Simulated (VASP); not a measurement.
# VOF₃: screened Coulomb integrals of an active space by constrained RPA

VOF₃, molecule in box, 5 atoms in the cell. PBE, constrained RPA for the effective Coulomb interaction; PAW potentials O_GW, V_sv_GW, F_GW (PBE set).

Target states: HOMO-1 to LUMO+1; Empty bands asked for: 150; Cutoff of the response function (eV): 100.

## Input

INCAR.step1:
```
  ENCUT = 490
  PREC = Accurate
  ISMEAR = -1
  SIGMA = 0.02
  LASPH = T
  EDIFF = 1E-7
  GGA = PE
  ALGO = Normal
  NELM = 150
  LWAVE = T
  LCHARG = F
```

INCAR.step2, as INCAR.step1 but for:
```
- ALGO = Normal
- NELM = 150
+ ALGO = Exact
+ NELM = 1
+ NBANDS = 170
+ LOPTICS = T
```

INCAR.step3:
```
SYSTEM = VOF3
ENCUT = 490 ; PREC = Accurate
ISMEAR = -1 ; SIGMA = 0.02
LASPH = .TRUE. ; GGA = PE
ALGO = CRPA ; NBANDS = 172
ENCUTGW = 100 ; PRECFOCK = Fast
LOCALIZED_BASIS = BLOCH ; LWAVE = .FALSE.
LCHARG = .FALSE. ; NCRPA_BANDS = 19 20 21 22
NTARGET_STATES = 19 20 21 22
```

KPOINTS:
```
k-points
0
Gamma
  1 1 1
```

POSCAR:
```
VOF3
1.0
    8.1000000000      0.0000000000      0.0000000000
    0.0000000000      7.6700000000      0.0000000000
    0.0000000000      0.0000000000      7.9600000000
O V F
1 1 3
Direct
    0.5816975300      0.3829595900      0.6545603000
    0.5127469100      0.4940808400      0.5093593100
    0.3394506100      0.5996610200      0.5787060400
    0.4653888800      0.3585267300      0.3454397000
    0.6605493900      0.6414732700      0.4505150800
```

Commands (each step's output is kept before the next begins):
```
cat potpaw_PBE.64/O_GW/POTCAR potpaw_PBE.64/V_sv_GW/POTCAR potpaw_PBE.64/F_GW/POTCAR > POTCAR
cp INCAR.step1 INCAR
mpirun -np 4 vasp_std > vasp.out
cp INCAR.step2 INCAR
mpirun -np 4 vasp_std > vasp.out
cp INCAR.step3 INCAR
mpirun -np 4 vasp_std > vasp.out
```

## Result

- Screened Coulomb integral, mean over all pairs of target states (eV): 8.31
- Bare Coulomb integral, mean over all pairs (eV): 11.93

Target levels:

| Band | Energy (eV) | Occupation |
|---|---|---|
| 19 | -8.54 | 1.00 |
| 20 | -8.54 | 1.00 |
| 21 | -3.78 | 0.00 |
| 22 | -3.77 | 0.00 |

Screened density-density integrals (eV):

| Band | 19 | 20 | 21 | 22 |
|---|---|---|---|---|
| 19 | 9.04 | 8.04 | 7.81 | 7.77 |
| 20 | 8.04 | 9.04 | 7.76 | 7.82 |
| 21 | 7.81 | 7.76 | 9.56 | 8.65 |
| 22 | 7.77 | 7.82 | 8.65 | 9.61 |

Screened exchange integrals (eV):

| Band | 19 | 20 | 21 | 22 |
|---|---|---|---|---|
| 19 | 9.04 | 0.49 | 0.25 | 0.14 |
| 20 | 0.49 | 9.04 | 0.14 | 0.25 |
| 21 | 0.25 | 0.14 | 9.56 | 0.48 |
| 22 | 0.14 | 0.25 | 0.48 | 9.61 |

Bare density-density integrals (eV):

| Band | 19 | 20 | 21 | 22 |
|---|---|---|---|---|
| 19 | 13.11 | 11.63 | 9.61 | 9.60 |
| 20 | 11.63 | 13.11 | 9.60 | 9.61 |
| 21 | 9.61 | 9.60 | 16.64 | 15.64 |
| 22 | 9.60 | 9.61 | 15.64 | 16.68 |

Limits: bands 19 and 20 have equal energies; bands 21 and 22 have equal energies, and equal levels are mixed arbitrarily, so single integrals with them aren't fixed; the molecule sits in a small periodic box, whose images bear on all the integrals, and no larger one was tried.

VASP 6.6.1 took 2484 s on 4 cores (Intel Xeon 6975P-C (Granite Rapids)), a shared host.
